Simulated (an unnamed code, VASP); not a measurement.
# Al16H23ClO35 (hydroxylated alpha-Al2O3(0001) with 1 of its OH changed to Cl) in two plane-wave programs, part 3 of 3

Aim: how closely do two programs agree when they are given the same cell, functional and k mesh? The cell is taken from a series of runs on this material, whose earlier steps may have relaxed, scaled, displaced or heated it; both programs get it as it stands.

VASP 6.6.1 and the unnamed code.

So far: VASP: single point, PBE with D3(BJ), pair 1; Differences; VASP: single point, PBE with D3(BJ), pair 2; the unnamed code: single point, PBE with D3(BJ), pair 2; Side by side; VASP: single point, PBE with D3(BJ), pair 3.

## 9. The unnamed code: single point, PBE with D3(BJ), pair 3

Level of this step: the unnamed code beside VASP: Kohn-Sham DFT, plane waves, PBE with D3(BJ) (unnamed code).

The same cell, functional, mesh and smearing now go to the unnamed code, which takes its cutoff from its data sets.

The cell is taken from a series of runs on this material, whose earlier steps may have relaxed, scaled, displaced or heated it; both programs get it as it stands.

Contents of input.yaml:

```yaml
crystal:
  lattice:
    - [9.58, 0.0, 0.0]
    - [-4.79, 8.29652, 0.0]
    - [0.0, 0.0, 22.3]
  atoms:
    - { symbol: Al, position: [0.00466, 0.99967, 0.14506] }
    - { symbol: Al, position: [0.33908, 0.1713, 0.22799] }
    - { symbol: Al, position: [0.17243, 0.33447, 0.1296] }
    - { symbol: Al, position: [0.17386, 0.33662, 0.24423] }
    - { symbol: O, position: [0.16027, 0.99713, 0.08897] }
    - { symbol: O, position: [0.00684, 0.15992, 0.09075] }
    - { symbol: O, position: [0.34593, 0.35099, 0.08852] }
    - { symbol: O, position: [0.49427, 0.16178, 0.28053] }
    - { symbol: O, position: [0.32657, 0.31492, 0.28354] }
    - { symbol: O, position: [0.18281, 0.01197, 0.27976] }
    - { symbol: O, position: [0.01814, 0.33732, 0.18364] }
    - { symbol: O, position: [0.1733, 0.18083, 0.1851] }
    - { symbol: O, position: [0.32911, 0.49543, 0.18681] }
    - { symbol: Al, position: [0.0072, 0.50402, 0.14341] }
    - { symbol: Al, position: [0.32902, 0.66999, 0.22725] }
    - { symbol: Al, position: [0.18068, 0.84177, 0.1301] }
    - { symbol: Al, position: [0.17352, 0.83995, 0.2439] }
    - { symbol: O, position: [0.15963, 0.49363, 0.08782] }
    - { symbol: O, position: [0.02168, 0.67046, 0.08692] }
    - { symbol: O, position: [0.35142, 0.85359, 0.08948] }
    - { symbol: Cl, position: [0.49226, 0.6699, 0.31318] }
    - { symbol: O, position: [0.32825, 0.82247, 0.28137] }
    - { symbol: O, position: [0.17132, 0.50786, 0.27854] }
    - { symbol: O, position: [0.01715, 0.83624, 0.18601] }
    - { symbol: O, position: [0.16927, 0.6812, 0.18461] }
    - { symbol: O, position: [0.32848, 0.99438, 0.18503] }
    - { symbol: Al, position: [0.5093, 0.00478, 0.14351] }
    - { symbol: Al, position: [0.8449, 0.1722, 0.22843] }
    - { symbol: Al, position: [0.67219, 0.33892, 0.12895] }
    - { symbol: Al, position: [0.67129, 0.32207, 0.2437] }
    - { symbol: O, position: [0.66384, 0.00015, 0.08961] }
    - { symbol: O, position: [0.51036, 0.16528, 0.08959] }
    - { symbol: O, position: [0.8434, 0.354, 0.08652] }
    - { symbol: O, position: [0.00123, 0.18356, 0.28201] }
    - { symbol: O, position: [0.83687, 0.32113, 0.2799] }
    - { symbol: O, position: [0.67958, 0.01544, 0.27931] }
    - { symbol: O, position: [0.52098, 0.33982, 0.18715] }
    - { symbol: O, position: [0.67512, 0.18247, 0.18419] }
    - { symbol: O, position: [0.8263, 0.49252, 0.18425] }
    - { symbol: Al, position: [0.50269, 0.50417, 0.14446] }
    - { symbol: Al, position: [0.84652, 0.66703, 0.22389] }
    - { symbol: Al, position: [0.67546, 0.84003, 0.1284] }
    - { symbol: Al, position: [0.67269, 0.84091, 0.24542] }
    - { symbol: O, position: [0.65707, 0.49809, 0.08752] }
    - { symbol: O, position: [0.50793, 0.66727, 0.0914] }
    - { symbol: O, position: [0.84665, 0.84777, 0.08921] }
    - { symbol: O, position: [0.99755, 0.67175, 0.27834] }
    - { symbol: Cl, position: [0.85422, 0.85345, 0.31652] }
    - { symbol: Cl, position: [0.67781, 0.49258, 0.31406] }
    - { symbol: O, position: [0.51788, 0.83169, 0.18792] }
    - { symbol: O, position: [0.67368, 0.67884, 0.19299] }
    - { symbol: O, position: [0.82884, 0.98739, 0.1879] }
    - { symbol: H, position: [0.10072, 0.95211, 0.05214] }
    - { symbol: H, position: [0.02722, 0.13622, 0.05062] }
    - { symbol: H, position: [0.34563, 0.24834, 0.08789] }
    - { symbol: H, position: [0.48577, 0.19904, 0.32] }
    - { symbol: H, position: [0.42627, 0.41454, 0.29281] }
    - { symbol: H, position: [0.20716, 0.03553, 0.3217] }
    - { symbol: H, position: [0.11226, 0.45217, 0.0489] }
    - { symbol: H, position: [0.07383, 0.66516, 0.05041] }
    - { symbol: H, position: [0.35782, 0.75476, 0.0872] }
    - { symbol: H, position: [0.43034, 0.92446, 0.28477] }
    - { symbol: H, position: [0.20778, 0.5347, 0.31956] }
    - { symbol: H, position: [0.76923, 0.09854, 0.08726] }
    - { symbol: H, position: [0.52907, 0.13152, 0.05089] }
    - { symbol: H, position: [0.85345, 0.41008, 0.04919] }
    - { symbol: H, position: [0.00264, 0.08369, 0.28933] }
    - { symbol: H, position: [0.939, 0.42226, 0.28375] }
    - { symbol: H, position: [0.72082, 0.04092, 0.31987] }
    - { symbol: H, position: [0.59222, 0.45573, 0.05152] }
    - { symbol: H, position: [0.51641, 0.64793, 0.04939] }
    - { symbol: H, position: [0.84097, 0.74282, 0.0878] }
    - { symbol: H, position: [0.9689, 0.68288, 0.31896] }
kpoints:
  mp_grid: { grid: [2, 2, 1] }
hamiltonian:
  xc: pbe
  dispersion: d3bj
scf:
  occupations: { method: fermi_dirac, width: 0.025 }
output:
  forces: true
```

Launch:

```
$ dft run input.yaml --threads 4 --pin off --max-ram 8192MiB --backend cpu --events-out ev --progress --plain --runs-dir out
```

Numbers of over 12 decimals in the logs are rounded to 6 here.

The log of the run:

```text
[...]
Crystal: 73 atoms, lattice volume = 1772.419 Å³
Basis set: ecut = 420 eV, 34605 PW (Γ), exchange–correlation on 144×144×300 points (8 copies of the dense FFT grid, shifted against one another)
Bands: 217, of which v1, the nominal top of the filled ones, is band 144 counted from 1 (143 counted from 0)
Symmetry: 1 space group operations
[...]
k-points: 4
[...]
atom   5  O      0.01758698     0.00946476    -0.05128565
  atom   6  O     -0.07587188    -0.02604121    -0.15192933
  atom   7  O      0.04516901     0.07323522     0.01963633
  atom   8  O     -0.00250463    -0.01715669     0.00058313
[...]
atom  70  H     -0.01695240     0.01376416     0.14762639
  atom  71  H      0.10461802     0.01631470     0.12637842
  atom  72  H      0.00801922     0.02635513    -0.09629515
  atom  73  H     -0.01060495     0.00628065     0.01128282
  max |Σ_I F_I| component: 1.78e-4 eV/Å
[key lines of the parts left out:]
SCF converged after 8 iterations
Free energy (F): -30968.202347 eV
Fermi energy:    0.059511 eV
```

The job ended after 25 s (4 threads of Arm Neoverse V2, shared host; peak memory 6.4 GiB).

## 10. Side by side

Compared:

| quantity | unnamed code | VASP | difference |
| --- | --- | --- | --- |
| gap on the k mesh (eV) | 3.668 | 3.665 | +0.003 |

Forces on 10 of the 73 atoms, those with the largest forces and the largest differences (eV/Å; atoms numbered as in POSCAR):

| atom | unnamed code x, y, z | VASP x, y, z |
| --- | --- | --- |
| Al1 | 0.089, 0.405, -0.222 | 0.082, 0.416, -0.213 |
| Al5 | 0.087, -0.183, -0.353 | 0.089, -0.183, -0.333 |
| Al7 | 0.074, 0.020, -0.539 | 0.072, 0.039, -0.525 |
| Al13 | 0.064, -0.261, 0.231 | 0.050, -0.238, 0.237 |
| O43 | 0.009, 0.166, 0.139 | 0.045, 0.188, 0.234 |
| O44 | 0.158, 0.015, 0.356 | 0.175, 0.033, 0.462 |
| O45 | -0.168, -0.208, 0.172 | -0.198, -0.140, 0.201 |
| H59 | 0.008, -0.038, 0.136 | -0.018, -0.068, 0.016 |
| H60 | -0.029, 0.003, 0.111 | 0.025, -0.005, -0.004 |
| H66 | -0.025, 0.018, 0.168 | -0.036, 0.067, 0.053 |

The forces differ by 45 meV/Å r.m.s., which is 47.1 % of the r.m.s. force of 0.096 eV/Å (both taken over all components). A gap on the mesh is an upper bound, since the band edges may lie between its points. Where the cell holds vacuum, a pressure given here is an average over it and none of the material.

## 11. Outcome

| Item | Value |
| --- | --- |
| r.m.s. force difference (single point, PBE with D3(BJ), pair 1) | 48 meV/Å |
| r.m.s. force difference (single point, PBE with D3(BJ), pair 2) | 46 meV/Å |
| r.m.s. force difference (single point, PBE with D3(BJ), pair 3) | 45 meV/Å |

**Reading.** The r.m.s. force difference is 48 meV/Å (single point, PBE with D3(BJ), pair 1), beyond the 12 meV/Å picked in this series as the mark of a large difference. What causes the difference of the single point, PBE with D3(BJ), pair 1 pair stays open here. What causes the difference of the single point, PBE with D3(BJ), pair 2 pair stays open here. What causes the difference of the single point, PBE with D3(BJ), pair 3 pair stays open here. Such differences can come from data sets, numerical settings and the points named under the comparisons, not from the functional's error against experiment.

[Lines on the potential files, build, host, timing and source positions are cut from VASP's logs without a mark.]

[Logs are printed without paths, hosts, clocks, repeated set-up lines and the standing remarks that a program may print on its own settings, such as how far it seeks lower states.]

[Hosts, paths, dates, database ids (printed as entryN), source tags and the programs' standing remarks are cut or masked in the printed files.]

[VASP runs that did not converge can be left out without a line of their own.]
